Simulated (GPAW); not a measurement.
Crystal: CuO.

```xyz
2
Lattice="0.0000 2.3273 2.3273 2.3273 0.0000 2.3273 2.3273 2.3273 0.0000" Properties=species:S:1:pos:R:3 pbc="T T T"
Cu    0.0000    0.0000    0.0000
O     1.1636    1.1636    1.1636
```

Measurements of this composition are mostly on another form, of space group No. 15.

Base run:

| Item | Value |
| --- | --- |
| Program | GPAW 26.7.0 |
| Functional | PBE |
| Potentials or basis | GPAW PAW data sets (gpaw-data 1.2.1) |
| Cutoff | 800 eV |
| Basis | pw |
| k mesh | 10 × 10 × 10 |
| Occupations | fermi-dirac, width 0.05 eV |
| Spin | no spin polarisation |
| Hubbard terms | Cu d U = 3 eV |

Its results: pressure -8.2 GPa.

Q: The run is repeated on the same cell with these changes: hubbard terms from Cu d U = 3 eV to Cu d U = 8 eV. What comes out?

A: Pressure -7.4 GPa.

Caveats: with this Cu data set, volumes or pressures lay over 1.5 % or 2 GPa off other programs in two to four cells of ten; an odd number of electrons without spin polarisation forces a metal; a magnetic or distorted state may lie lower; the run has no spin polarisation; U without spin polarisation on a metal has little footing.

Two timed runs behind this (PBE+U band structure; inputs of 2 atoms) took 44 s of wall time each, on one thread of Arm Neoverse V2. The hosts were shared with other jobs, which can slow a run.
